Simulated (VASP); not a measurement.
CeO:

```
Ce O
1.0
     0.00000    1.42242    7.86078
    -2.46371    0.00000    0.00000
     0.00000   -1.42242    3.93039
Ce O
2 2
Direct
  0.50000 0.00000 0.50000
  0.00000 0.50000 0.50000
  0.00000 0.00000 0.00000
  0.50000 0.50000 0.00000
```

The cell comes from a database or a generator and needn't be the stable form of this composition.

Base run:

- Program: VASP 6.6.1
- Functional: PBE
- Potentials or basis: VASP PAW PBE potentials, release 64 (Ce, O)
- Cutoff: 520 eV
- k mesh: 7 × 11 × 12
- Occupations: fermi-dirac, width 0.05 eV
- Spin: collinear spin, antiferromagnetic start
- Starting moments: [1.0, -1.0, 0.0, 0.0] μB
- Hubbard terms: Ce f U = 3 eV

Its results: band gap on the k mesh none (metal or under the smearing width); pressure 149.2 GPa; net moment 0.00 μB per cell.

**Question.** The run is repeated on the same cell with these changes: hubbard terms from Ce f U = 3 eV to Ce f U = 6 eV. What comes out?

**Answer.** Band gap on the k mesh none (metal or under the smearing width); pressure 168.0 GPa; net moment 0.00 μB per cell.

Caveats: the magnetic or orbital state may not be the lowest; the pressure on the cell as given is tens of GPa; spin-orbit coupling is left out, which moves the levels of the heavy elements.

Run times: of two timed runs behind this (PBE+U single point; inputs of 4 atoms), the shorter took 7.7 min of wall time and the longer 7.9 min, on one MPI rank of Intel Xeon 6975P-C (Granite Rapids). Launch command: `mpirun -np 1 vasp_std > vasp.out`. The hosts were shared with other jobs.
